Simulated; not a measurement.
# AgPd: convergence with scf exx energy threshold

Input of the first run (scf exx energy threshold 0.01); the others differ in this setting and in those tied to it:

Contents of input.yaml:

```yaml
crystal:
  lattice:
    - [2.84256, 0.0, 0.0]
    - [0.0, 2.84256, 0.0]
    - [0.0, 0.0, 4.07453]
  atoms:
    - { symbol: Ag, position: [0.5, 0.5, 0.5] }
    - { symbol: Pd, position: [0.0, 0.0, 0.0] }
hamiltonian:
  xc: hse06
  pseudopotentials: { kind: paw }
kpoints:
  mp_grid: { grid: [5, 5, 4] }
scf:
  occupations: { method: gaussian, width: 0.05 }
  exx: { energy_threshold: 0.01 }
output:
  forces: true
  stress: true
  eigenvalues: true
```

Potentials or basis: built-in PAW.

Launch:

```bash
$ dft run input.yaml --threads 2 --pin off --max-ram 5632MiB --backend cpu --events-out ev --progress --plain --runs-dir out
```

The cell was built by a generator and needn't be a form met in nature.

Hardware: 2 threads of Arm Neoverse V2, with other jobs on the host.

```csv
scf exx energy threshold,"energy less the tightest run, at zero smearing (meV/atom)",SCF cycles,CPU time (s),peak memory (GiB)
0.01,0.00,18,18,0.82
0.001,0.00,18,18,0.82
0.0001,0.00,18,18,0.82
1e-05,0.00,18,18,0.82
1e-06,0.00,19,18,0.82
1e-07,0.00,24,20,0.82
```

Against the tightest run, the energy stays within 1 meV/atom from 0.01 on. The tightest run that finished is the yardstick and may itself not be fully converged.

Caveat, for the tightest run too: the k mesh is coarse (spacing up to 0.44 Å⁻¹), so the values aren't converged, least of all with exact exchange.
